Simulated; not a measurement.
AlGaN₂ as one 8-atom ordering (R3m) on the zincblende lattice at its r2SCAN geometry, run at 2 levels of theory. No magnetic order and no zero-point or thermal motion; the cell was built from a prototype and may be hypothetical.

The PBE+SOC input:
```yaml
crystal:
  lattice:
    - [1.5676403293, 0.9050775662, 10.2440188784]
    - [-1.5676403293, 0.9050775662, 10.2440188784]
    - [0.0, -1.8101551323, 10.2440188784]
  atoms:
    - { symbol: Al, position: [0.9991282451, -0.0008717549, -0.0008717549] }
    - { symbol: Al, position: [0.250854913, 0.250854913, 0.250854913] }
    - { symbol: Ga, position: [0.5009037555, 0.5009037555, 0.5009037555] }
    - { symbol: Ga, position: [0.7491502016, 0.7491502016, 0.7491502016] }
    - { symbol: "N", position: [0.3125143302, 0.3125143302, 0.3125143302] }
    - { symbol: "N", position: [0.564632738, 0.564632738, 0.564632738] }
    - { symbol: "N", position: [0.8124057378, 0.8124057378, 0.8124057378] }
    - { symbol: "N", position: [0.0604100786, 0.0604100786, 0.0604100786] }
kpoints:
  mp_grid: { grid: [10, 10, 10] }
  band_path:
    path:
      - [0.0, 0.0, 0.0]
      - [-0.5, -0.5, -0.5]
      - [-0.5, -0.1718706944, -0.8281293056]
      - [-0.1718706944, 0.1718706944, -0.5]
      - [0.0, 0.0, -0.5]
      - [0.0, 0.3359353472, -0.3359353472]
      - [-0.3359353472, 0.0, -0.6640646528]
      - [-0.5, 0.0, -0.5]
    npoints: 1
hamiltonian:
  xc: pbe
scf:
  occupations: { method: fixed }
  n_extra_bands: 12
magnetization:
  noncollinear: true
  spin_orbit: true
output:
  forces: true
  stress: true
  eigenvalues: true
```

Main results, then, where recorded, the levels near the gap in eV from the Fermi energy (columns number the bands from 0), one row a point of the path (Γ, T, H₂, H₀, L, S₀, S₂, F):
```
Crystal: 8 atoms, lattice volume = 87.208 Å³
Symmetry: 6 space group operations + 6 with time reversal
Magnetic group: BNS 160.66 (UNI 1296)
```
```
Basis set: ecut = 420 eV, 1703 PW (Γ), FFT grids on a1−a3, a2−a3, a3
k-points: 116 of 1000 (time reversal used)
SCF 1 converged in 10 iterations: F = -10184.304268 eV  dr2 = 5.42e-8
Free energy (F): -10184.304268 eV
Fermi energy:    8.680657 eV
--- Forces (eV/Å), atoms counted from 1 ---
  atom   1  Al      0.00000      0.00000    -0.04246
  atom   2  Al      0.00000      0.00000      0.00963
  atom   3  Ga      0.00000      0.00000      0.04273
  atom   4  Ga      0.00000      0.00000    -0.00881
  atom   5  N       0.00000      0.00000      0.02668
  atom   6  N       0.00000      0.00000      0.07131
  atom   7  N       0.00000      0.00000    -0.02315
  atom   8  N       0.00000      0.00000    -0.07597
--- Stress (GPa, compression-positive) ---
        5.450110       0.000000       0.000000
        0.000000       5.450110       0.000000
        0.000000       0.000000       5.408714
  P = ⅓ Tr σ = 5.4363 GPa (54.363 kbar)
```
```tsv
band_44	band_45	band_46	band_47	band_48	band_49	band_50	band_51	band_52	band_53	band_54	band_55	band_56	band_57
-0.466	-0.466	-0.248	-0.248	-0.010	-0.010	0.000	0.000	2.576	2.576	4.727	4.727	5.083	5.083
-0.453	-0.453	-0.435	-0.435	-0.025	-0.025	-0.014	-0.014	3.341	3.341	3.911	3.911	5.339	5.339
-2.216	-2.203	-2.120	-2.115	-1.913	-1.893	-1.773	-1.766	5.466	5.470	5.752	5.763	6.069	6.080
-2.216	-2.203	-2.120	-2.115	-1.913	-1.893	-1.773	-1.766	5.466	5.470	5.752	5.763	6.069	6.080
-1.855	-1.855	-1.663	-1.663	-1.339	-1.339	-1.149	-1.149	3.632	3.632	4.119	4.119	5.879	5.879
-2.297	-2.267	-2.022	-2.008	-1.988	-1.976	-1.729	-1.723	5.462	5.463	5.851	5.855	5.968	5.983
-2.297	-2.267	-2.022	-2.008	-1.988	-1.976	-1.729	-1.723	5.462	5.463	5.851	5.855	5.968	5.983
-1.838	-1.838	-1.814	-1.814	-1.012	-1.012	-0.963	-0.963	3.048	3.048	5.296	5.296	5.480	5.480
```

PBE+SOC gives a direct gap of 2.58 eV at Γ.

**Question.** In the first input these blocks are replaced (the band path and keys that only write files left aside):
```yaml
kpoints:
  mp_grid: { grid: [6, 6, 6] }
hamiltonian:
  xc: hse06
scf:
  occupations: { method: fixed }
  n_extra_bands: 6
```
(magnetization left out)
What comes out?

**Answer.**
```
Basis set: ecut = 420 eV, 1703 PW (Γ), FFT grids on a1−a3, a2−a3, a3
k-points: 32 of 216 (time reversal used)
SCF 1 stopped early in 3 iterations: F = -10184.131579 eV  dr2 = 2.79e-4
Exchange kernel: α = 0.2500, screened, ω = 0.2079 Å⁻¹, Wigner–Seitz truncation, v(0) = 1044.1038 eV·Å³, q-mesh 6×6×6
SCF 2 stopped early in 7 iterations: F = -10186.050818 eV  dr2 = 2.46e-6
hybrid outer 1: dexx = +2.387e-2 eV, tail = 6.71e-5 eV
SCF 3 converged in 5 iterations: F = -10186.050200 eV  dr2 = 3.02e-9
hybrid outer 2: dexx = +1.273e-6 eV, tail = 3.61e-8 eV, Δε = 2.83e-3 eV, ΔF = 4.16e-3 eV/Å
Free energy (F): -10186.050200 eV
Fermi energy:    7.816784 eV
--- Forces (eV/Å), atoms counted from 1 ---
  atom   1  Al      0.00000      0.00000    -0.00091
  atom   2  Al      0.00000      0.00000      0.05501
  atom   3  Ga      0.00000      0.00000    -0.00051
  atom   4  Ga      0.00000      0.00000    -0.05018
  atom   5  N       0.00000      0.00000    -0.00737
  atom   6  N       0.00000      0.00000    -0.02523
  atom   7  N       0.00000      0.00000      0.01301
  atom   8  N       0.00000      0.00000      0.01604
--- Stress (GPa, compression-positive) ---
       -0.273088       0.000000       0.000000
        0.000000      -0.273088       0.000000
        0.000000       0.000000      -0.368527
  P = ⅓ Tr σ = -0.3049 GPa (-3.049 kbar)
```
```tsv
band_22	band_23	band_24	band_25	band_26	band_27	band_28
-0.505	-0.265	0.000	0.000	3.872	6.175	6.497
-0.472	-0.472	-0.015	-0.015	4.654	5.240	6.797
-2.352	-2.278	-2.050	-1.901	6.799	7.076	7.412
-2.352	-2.278	-2.050	-1.901	6.799	7.076	7.412
-1.974	-1.777	-1.448	-1.240	4.829	5.299	7.396
-2.436	-2.169	-2.125	-1.857	6.790	7.209	7.279
-2.436	-2.169	-2.125	-1.857	6.790	7.209	7.279
-1.983	-1.961	-1.084	-1.043	4.195	6.668	6.787
```
HSE06 gives a direct gap of 3.87 eV at Γ. The mean stress, -0.3 GPa, is small, and the program warns that its thresholds are loose for a hybrid's stress.

The hybrids run on coarser meshes, which limits their stresses and small splittings of levels.

Totals of different functionals, or with and without spin-orbit coupling, can't be compared.

Only the levels marked +SOC include spin-orbit coupling.

Cost: 5 timed runs behind this (inputs of 8 atoms) took 7.3 s to 2.7 min of wall time each (median 32 s), on 4 threads of AMD EPYC 9R14 (Zen 4). Of these: PBE band structure, 7.3 s; r2SCAN relaxation, 22 s; PBE relaxation, 40 s; HSE06 single point, 2.7 min. Launch command: `dft run input.yaml --threads 4 --pin off --max-ram 6451MiB --backend cpu --events-out ev --progress --plain --runs-dir out`. Each time covers all that its run computed. The hosts were shared, and the program was a development build.
